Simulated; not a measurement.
**Relaxing Sn2S**

The calculation used DFT PBE, scalar-relativistic, plane waves, PAW. Cutoff 420 eV, Γ-centred k mesh, Gaussian smearing, no spin polarisation in the final step.

The start puts Sn2S on the sites of a reported Hg2Rh cell (P4/mmm, No. 123), with S in place of Rh, Sn in place of Hg, at a guessed volume.

```yaml
crystal:
  lattice:
    - [4.76391, 0.00000, 0.00000]
    - [0.00000, 4.76391, 0.00000]
    - [0.00000, 0.00000, 3.13826]
  atoms:
    - { symbol: Sn, position: [0.00000, 0.50000, 0.50000] }
    - { symbol: Sn, position: [0.50000, 0.00000, 0.50000] }
    - { symbol: S, position: [0.00000, 0.00000, 0.00000] }
```

Cell and atoms relax at zero pressure; the relaxation can't lower the symmetry of the start. After a coarse first stage the cell is made exact in the group found at 0.06 Å.

Energies over the elements count from the elements' standard structures at the same level, with no empirical corrections.

**Question.** Which crystal results?

**Answer.** It keeps P4/mmm (No. 123), but not the shape of the type it started on. Conventional cell: a = 4.578 Å, c = 3.969 Å. Sn has 4 S at 3.03 Å and 4 Sn at 3.24 Å; S is coordinated by 8 Sn at 3.03 Å.

```xyz
3
Lattice="4.5779 0.0000 0.0000 0.0000 4.5779 0.0000 0.0000 0.0000 3.9686" Properties=species:S:1:pos:R:3 pbc="T T T"
Sn    0.0000    2.2890    1.9843
Sn    2.2890    0.0000    1.9843
S     0.0000    0.0000    0.0000
```

**Question.** What are its volume, energy, density and gap?

**Answer.** The volume per atom is 27.72 Å³, the density is 5.38 g/cm³ and the energy over the elements is -0.01 eV/atom. The gap on the 10×10×12 mesh is 0 eV (a metal).

The final run used a 10×10×12 mesh on its 3-atom cell and 0.10 eV smearing. The k mesh leaves about 4 meV/atom of noise in metals. Symmetry constrained the relaxation, so the result can be a saddle point. The steps took roughly 90 core-seconds in all.

Cost: 3 runs of about 1.4 core-minutes in all, on Intel Xeon Platinum 8488C (Sapphire Rapids) (shared hosts).